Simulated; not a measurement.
**Be and Zn on the sites of rock salt: ordering energies of Be₃Zn₂O₅**

These are results of DFT PBE, scalar-relativistic, plane waves, PAW, not measurements. All cells share a 420 eV cutoff and Γ-centred k meshes spaced at most about 0.3 Å⁻¹ (2π included). No spin polarisation.

All energies are static (0 K, no zero-point motion). Each row is a relaxed arrangement of Be and Zn on shared sites of the rock salt type. The column n gives the unlike atoms among the 12 nearest shared sites, averaged over those sites; energies count from the lowest row.

| row | space group | source | atoms | n (of 12) | V (Å³/atom) | gap on mesh (eV) | ΔE (meV/atom) |
| --- | --- | --- | --- | --- | --- | --- | --- |
| 1 | R-3m (No. 166) | invented | 10 | 2.40 | 7.68 | 2.62 | 10.7 |
| 2 | I4/mmm (No. 139) | invented | 10 | 3.20 | 8.09 | 2.28 | 0.0 |
| 3 | R-3m (No. 166) | invented | 10 | 4.80 | 7.67 | 3.20 | ? |

The cell of row 3:

```
Be Zn O
1.0
     1.37733    0.79520   11.66794
    -1.37733    0.79520   11.66794
     0.00000   -1.59041   11.66794
Be Zn O
3 2 5
Direct
  0.69661 0.69661 0.69661
  0.30339 0.30339 0.30339
  0.50000 0.50000 0.50000
  0.09823 0.09823 0.09823
  0.90177 0.90177 0.90177
  0.39185 0.39185 0.39185
  0.00000 0.00000 0.00000
  0.60815 0.60815 0.60815
  0.19543 0.19543 0.19543
  0.80457 0.80457 0.80457
```

Question: Estimate the missing energy, and say where the row ranks.

Answer: 5.2 meV/atom, above row 2 and below row 1. The count n alone doesn't order these rows. Row 3: Be on a site of symmetry 3m has 6 O at 1.88–1.90 Å; Be on a site of symmetry -3m is surrounded by 6 O at 1.88 Å; Zn has 6 O at 2.11 Å; O on a site of symmetry 3m is surrounded by 3 Be at 1.88 Å and 3 Zn at 2.11 Å; 2 more sites not described.

Kohn–Sham gaps at this level usually fall short of measured ones. Only small cells were tried; in real samples the shared sites are often disordered. Some structure types and database cells were kept out of the candidates from the start, so a known form may be missing.

Run times: 3 of the runs behind this (PBE cell relaxation; inputs of 10 atoms) took 3.7 to 13 min of wall time each, on one thread of Intel Xeon at 2.5 GHz (Skylake/Cascade Lake). Launch command: `dft run input.yaml --threads 1 --pin off --max-ram 2560MiB --backend cpu --events-out ev --progress --plain --runs-dir out`. The hosts were shared, so the times are rough. The program was a development build.
